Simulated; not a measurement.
input.yaml

```yaml
crystal:
  lattice:
    - [3.0171273333, 0.0, 0.0]
    - [-1.5085636666, 2.6129089171, 0.0]
    - [0.0, 0.0, 5.4445239775]
  atoms:
    - { symbol: As, position: [0.3333333333, 0.6666666667, 0.25] }
    - { symbol: As, position: [0.6666666667, 0.3333333333, 0.75] }
hamiltonian:
  xc: blyp
  pseudopotentials:
    kind: paw
    paw:
      As: "pseudopotentials/As.paw"
basis:
  ecutwfc: 420
  fft_grid_basis: typed
kpoints:
  mp_grid: { grid: [20, 20, 10], shift: [0, 0, 0] }
magnetization:
  spin_polarized: false
scf:
  occupations: { method: fermi_dirac, width: 0.1 }
output:
  write_density: true
  write_potential: true
  elf: true
  volumetric_format: npy
```

Terminal output

```
Engine: dft, x86_64-unknown-linux-gnu
Pseudopotentials: kind: paw
Pseudopotential: As, paw, valence charge 15, recommended cutoff 420 eV (normal) 
Functional definition: BLYP
  parameter beta = 0.0042
  parameter a = 0.04918
  parameter b = 0.132
  parameter c = 0.2533
  parameter d = 0.349
  exchange = b88_x(beta = beta)
  correlation = lyp_c(a = a, b = b, c = c, d = d)
Crystal: 2 atoms, lattice volume = 42.922 Å³
Basis set: ecut = 420 eV, 835 PW (Γ), exchange–correlation on 48×48×80 points (8 copies of the dense FFT grid, shifted against one another)
Bands: 19, of which v1, the nominal top of the filled ones, is band 15 counted from 1 (14 counted from 0)
Symmetry: 24 space group operations
Space group: P63/mmc (ITA 194), of the structure as read, at distance tolerance 3.5e-5 Å
k-points: 264 of 4000
Non-local potential: As, projectors of the file, l = 0: 2, l = 1: 2, l = 2: 3, l = 3: 1
PAW form: soft (Blöchl's): semilocal exchange-correlation on the pseudo side does not see the compensation charge
PAW frozen core: As, regenerated for the run's functional, and the local potential with it (the file was generated under x = pbe(κ = 0.804, μ = 0.2195149727645171), c = pbe(β = 0.06672455060314922))
PAW one-centre angular grid: As, 590 points (default); XC on 64 Gauss nodes
Initial density: superposition of atomic densities (neutral atoms: chi_scale 0, normalization atom), corrected by the library's trained network
Initial wavefunctions: pseudopotential atomic-orbital guess
Functional: x = b88, c = lyp
SCF iter   1: F=—  HF=-9732.112977 eV  |F-HF|=—  |Δ(HF+E_count)|=         —  Δρ=8.83e-3  dr2=3.43e-2  ethr=1.77e-3  ⟨swp⟩=5.2  Hψ=21645  notcnv=0
SCF iter   2: F=—  HF=-9732.104831 eV  |F-HF|=—  |Δ(HF+E_count)|=   8.15e-3  Δρ=5.58e-3  dr2=1.50e-2  ethr=1.14e-4  ⟨swp⟩=1.0  Hψ=7128  notcnv=0
SCF iter   3: F=—  HF=-9732.100150 eV  |F-HF|=—  |Δ(HF+E_count)|=   4.68e-3  Δρ=1.23e-3  dr2=6.22e-4  ethr=4.99e-5  ⟨swp⟩=2.9  Hψ=8817  notcnv=0
SCF iter   4: F=—  HF=-9732.099635 eV  |F-HF|=—  |Δ(HF+E_count)|=   5.16e-4  Δρ=7.72e-4  dr2=1.50e-4  ethr=2.07e-6  ⟨swp⟩=2.0  Hψ=8942  notcnv=0
SCF iter   5: F=—  HF=-9732.099654 eV  |F-HF|=—  |Δ(HF+E_count)|=   1.95e-5  Δρ=1.26e-4  dr2=6.22e-6  ethr=4.99e-7  ⟨swp⟩=2.0  Hψ=8937  notcnv=0
SCF iter   6: F=—  HF=-9732.099655 eV  |F-HF|=—  |Δ(HF+E_count)|=   5.78e-7  Δρ=4.35e-5  dr2=8.60e-7  ethr=2.07e-8  ⟨swp⟩=2.0  Hψ=8946  notcnv=0
SCF iter   7: F=-9732.099656 eV  HF=-9732.099656 eV  |F-HF|=4.82e-9  |Δ(HF+E_count)|=   9.09e-7  Δρ=6.44e-6  dr2=2.01e-8  ethr=3.33e-10  ⟨swp⟩=1.4  Hψ=12956  notcnv=0
SCF 1 converged in 7 iterations: F = -9732.099656 eV  dr2 = 2.01e-8
SCF converged after 7 iterations
Free energy (F): -9732.099656 eV
Harris-Foulkes:  -9732.099656 eV  (|F-HF|=4.82e-9)
Internal energy: -9732.059205 eV  (E = F + TS)
E sigma→0 (E₀):  -9732.079430 eV
Entropy (-TS):   -0.040451 eV (-20.226 meV/atom)
Fermi energy:    11.004240 eV
--- Per-component energies (eV) ---
  E_band       = -453.398652
  E_kinetic    = 203.414347
  E_local      = -3132.934772  (includes V_loc(G=0)·N_el)
  E_nonlocal   = -1347.486959
  E_hartree    = 1753.560824
  E_xc         = -154.850154
  E_vxc        = -152.938817  (∫ρ·V_xc dr)
  E_paw        = -3692.047035  (= ΣΔE_a)
  E_vpaw       = 469.423626  (= ΣTr[D̂ρ^β])
  E_aug_tail   = 0.000017  (compensation charges beyond the density's cutoff)
  E_ewald      = -3362.106712
  E_core_change = 0.391239  (= ΣΔE_core)
  E_smearing   = -0.040451  (= −TS)
  E_closure    = 0.000000  (closes the sum)
  Σ components = -9732.099656   (vs F -9732.099656, Δ=0.00e0)
--- Band table (eV; the first three rows and the last of 264) ---
  k-point 0: bands = ["-25.2259", "-25.2259", "-25.2252", "-25.2252", "-25.2229", "-25.2169", "-25.2063", "-25.2063", "-25.1975", "-25.1975", "-3.2042", "-0.4746", "5.0977", "14.3582", "15.2600", "15.2600", "16.2600", "16.2600", "20.8122"]
  k-point 1: bands = ["-25.2260", "-25.2260", "-25.2252", "-25.2252", "-25.2227", "-25.2170", "-25.2061", "-25.2061", "-25.1977", "-25.1977", "-3.1615", "-0.5983", "5.3129", "13.9308", "15.2833", "15.2833", "16.2351", "16.2351", "21.2089"]
  k-point 2: bands = ["-25.2260", "-25.2260", "-25.2253", "-25.2253", "-25.2223", "-25.2174", "-25.2054", "-25.2054", "-25.1982", "-25.1982", "-3.0343", "-0.9181", "5.9061", "12.9052", "15.3514", "15.3514", "16.1628", "16.1628", "21.5629"]
  k-point 263: bands = ["-25.2159", "-25.2159", "-25.2119", "-25.2119", "-25.2107", "-25.2107", "-25.2072", "-25.2072", "-25.1960", "-25.1960", "1.8405", "1.8405", "6.9170", "6.9170", "7.9370", "7.9370", "12.9936", "12.9936", "19.2251"]
```

Cost: the run behind this (2 atoms in its input) took 4.2 s of wall time on 2 threads (processor not recorded). The program was a development build.
